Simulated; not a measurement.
ZrS2 (3R-MoS2 type), relaxed with r2SCAN+rVV10. Space group R3m (No. 160), trigonal; a = 3.565 Å, c = 18.518 Å in the conventional setting, 22.64 Å³ an atom. Zr has 6 S at 2.58–2.59 Å; S has 3 Zr at 2.59 Å; S has 3 Zr at 2.58 Å.

The axes x, y and z are those of this cell:
```yaml
crystal:
  lattice:
    - [1.78238, 1.02906, 6.17279]
    - [-1.78238, 1.02906, 6.17279]
    - [0.00000, -2.05812, 6.17279]
  atoms:
    - { symbol: Zr, position: [0.99988, 0.99988, 0.99988] }
    - { symbol: S, position: [0.41789, 0.41789, 0.41789] }
    - { symbol: S, position: [0.24889, 0.24889, 0.24889] }
```

Unstrained: The r2SCAN gap is indirect, 0.457 eV (Γ to k = (0.224, 0.224, -0.417)), below the direct gap of 1.276 eV at Γ–L (0.70 of the way from Γ). The HSE06 gap is indirect, 0.943 eV (Γ to k = (0.224, 0.224, -0.417)), below the direct gap of 1.818 eV at Γ–L (0.70 of the way from Γ). A second conduction valley, at F, lies only 36 meV higher, so their order isn't settled. Meshes: r2SCAN 8×8×8, HSE06 6×6×6. Strains are changes of length per length, and xy shears are angles. After each strain the atoms were relaxed again with r2SCAN+rVV10 within the symmetry that the strain leaves, so tilts or polar shifts that break it weren't tested; points keep the names that they have in the unstrained zone. Note: simulated data, non-magnetic, for a generated structure that need not be the stable one.

Q: For epitaxial -1.0 % in the xy plane, how far does the free direction move, and what happens to the gap?

A: The normal strain at zero normal stress is +0.50 %, 0.50 of the in-plane strain with the sign turned. r2SCAN: the gap goes from 0.457 to 0.508 eV (+0.051 eV); the edges go from Γ → (0.224, 0.224, -0.417) to Γ → (0.120, 0.120, -0.271). HSE06: the gap goes from 0.943 to 0.986 eV (+0.043 eV); the edges go from Γ → (0.224, 0.224, -0.417) to Γ → (0.120, 0.120, -0.271).

Q: Apply xy shear, engineering strain (angle) -0.5 %. How far does the gap move, against the unstrained cell?

A: r2SCAN: the gap goes from 0.457 to 0.446 eV (-0.011 eV); the edges go from Γ → (0.224, 0.224, -0.417) to Γ → (0.214, -0.422, 0.219). HSE06: the gap goes from 0.943 to 0.931 eV (-0.012 eV); the edges go from Γ → (0.224, 0.224, -0.417) to Γ → (0.214, -0.422, 0.219).

Q: Estimate what uniaxial -5.0 % along x, other directions held does to the gap.

A: r2SCAN: the gap goes from 0.457 to 0.348 eV (-0.109 eV); the edges go from Γ → (0.224, 0.224, -0.417) to Γ → (-0.083, -0.083, 0.312). HSE06: the gap goes from 0.943 to 0.803 eV (-0.140 eV); the edges go from Γ → (0.224, 0.224, -0.417) to Γ → (-0.083, -0.083, 0.312).

Q: Estimate what epitaxial +1.5 % in the xy plane, free normal strain -0.75 % does to the gap.

A: r2SCAN: the gap goes from 0.457 to 0.356 eV (-0.101 eV); the edges go from Γ → (0.224, 0.224, -0.417) to Γ → (0.276, 0.453, -0.312). HSE06: the gap goes from 0.943 to 0.887 eV (-0.056 eV); the edges go from Γ → (0.224, 0.224, -0.417) to Γ → F.

Q: Apply isotropic -5.0 % on every length. How far does the gap move, against the unstrained cell?

A: r2SCAN: the gap goes from 0.457 to 0.106 eV (-0.351 eV); the edges go from Γ → (0.224, 0.224, -0.417) to Γ → (0.242, 0.242, -0.427); so small a gap is at the limit of these settings. HSE06: the gap goes from 0.943 to 0.508 eV (-0.435 eV); the edges go from Γ → (0.224, 0.224, -0.417) to Γ → (0.242, 0.242, -0.427).

Where an edge lies off the special points, it is a point of the mesh or the k point where a search put PBE's edge or least direct gap, reused for the other functionals, whose own edges may lie a little apart.

Coordinates of k points refer to the reciprocal vectors of the primitive cell of the runs.

Wall times with 3 atoms in the input: r2SCAN single point (6 runs), 5.7 to 20 s each; HSE06 single point (6 runs), 87 s to 2.5 min each. They ran on 4 threads of Arm Neoverse V1. Launch command: `dft run input.yaml --threads 4 --pin off --max-ram 4608MiB --backend cpu --events-out ev --progress --plain --runs-dir out`. Each time covers all that its run computed. The hosts were shared with other jobs. The program was a development build.
